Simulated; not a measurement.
Ga3BO6 on the sites of β-Ga2O3 (relaxed group Cm), relaxed with r2SCAN. Space group Cm (No. 8), monoclinic; a = 12.131 Å, b = 2.910 Å, c = 5.420 Å, β = 101.1° in the conventional setting, 9.39 Å³ an atom. Ga is surrounded by 5 O at 1.86–2.01 Å; Ga is surrounded by 6 O at 1.86–2.09 Å; Ga is surrounded by 4 O at 1.77–1.84 Å; B is surrounded by 4 O at 1.47–1.70 Å; O is surrounded by 2 B at 1.70 Å and 1 Ga at 2.01 Å; O is surrounded by 3 Ga at 1.77–1.86 Å; O is surrounded by 4 Ga at 1.84–2.01 Å; O is surrounded by 1 B at 1.48 Å and 2 Ga at 2.09 Å (further sites aren't listed).

```xyz
10
Lattice="6.0627 -1.4548 0.1787 6.0627 1.4548 0.1787 -1.2031 0.0000 5.2852" Properties=species:S:1:pos:R:3 pbc="T T T"
Ga    7.4750    0.0000    1.8838
Ga    3.3701    0.0000    3.7675
Ga    0.0884    0.0000    4.2422
B    10.7232    0.0000    1.4024
O     5.5140    0.0000    1.4302
O     5.2136    0.0000    4.0377
O     1.5166    0.0000    3.0888
O     9.6890    0.0000    2.4620
O     9.1566    0.0000    5.2654
O     1.8649    0.0000    0.6330
```

The questions ask for values computed with a PAW code on this geometry. The calculation is non-magnetic, and the structure need not be a phase that has been made.

Task: Is there a gap with r2SCAN, and of what kind?

Result: With r2SCAN the valence top lies at C₂–Y₂ (0.51 of the way from C₂) and the conduction bottom at Γ, 3.26 eV higher; the smallest vertical gap, at Γ, is 3.32 eV.

Task: Estimate the gap with PBE on 10×10×6.

Result: PBE gives an indirect gap of 2.59 eV, from C₂–Y₂ (0.50 of the way from C₂) to Γ; the least direct gap is 2.66 eV at Γ. The gap differs by -0.67 eV from r2SCAN's.

Task: Estimate the gap with PBE+SOC on 10×10×6.

Result: PBE+SOC gives an indirect gap of 2.59 eV, from C₂–Y₂ (0.51 of the way from C₂) to Γ; the least direct gap is 2.66 eV at Γ. Spin-orbit coupling itself accounts for 0.000 eV. The gap differs by -0.67 eV from r2SCAN's.

Task: What does HSE06 give for the gap (6×6×4 mesh)?

Result: With HSE06 the valence top lies at Γ–V₂ (0.33 of the way from Γ) and the conduction bottom at Γ, 4.50 eV higher; the smallest vertical gap, at Γ, is 4.56 eV. The gap differs by +1.24 eV from r2SCAN's.

Task: Roughly how does the cost of the PBE0 run (6×6×4) compare with r2SCAN's (10×10×6)?

Result: About 8 times as much (9 core-minutes against 60 core-seconds, on 4 threads of AMD EPYC 9R45 96-Core Processor (Zen 5), on a shared host).

Task: What are ε∞ and the Born charges with r2SCAN?

Result: ε∞: a tensor with principal values 3.56, 3.70, 3.80. Born charges, averaged over directions: Ga +2.81 to +3.32, B +2.81, O -2.16 to -1.88 e.

Task: What do these levels agree on?

Result: r2SCAN covers 35 % of the step from PBE to HSE06, while HSE06 needs about 8 times r2SCAN's rough cost (on a coarser mesh). Spin-orbit coupling moves the least or the direct gap by up to 0.01 eV, so it can be left out where a tenth of an eV counts. All these functionals give a gap of the same kind, indirect.

Only the levels marked +SOC include spin-orbit coupling.

Where an edge lies off the special points, it is a point of the mesh or the k point where a search put PBE's edge or least direct gap, reused for the other functionals, whose own edges may lie a little apart; PBE's own value is read along its path and can be a few hundredths of an eV high.
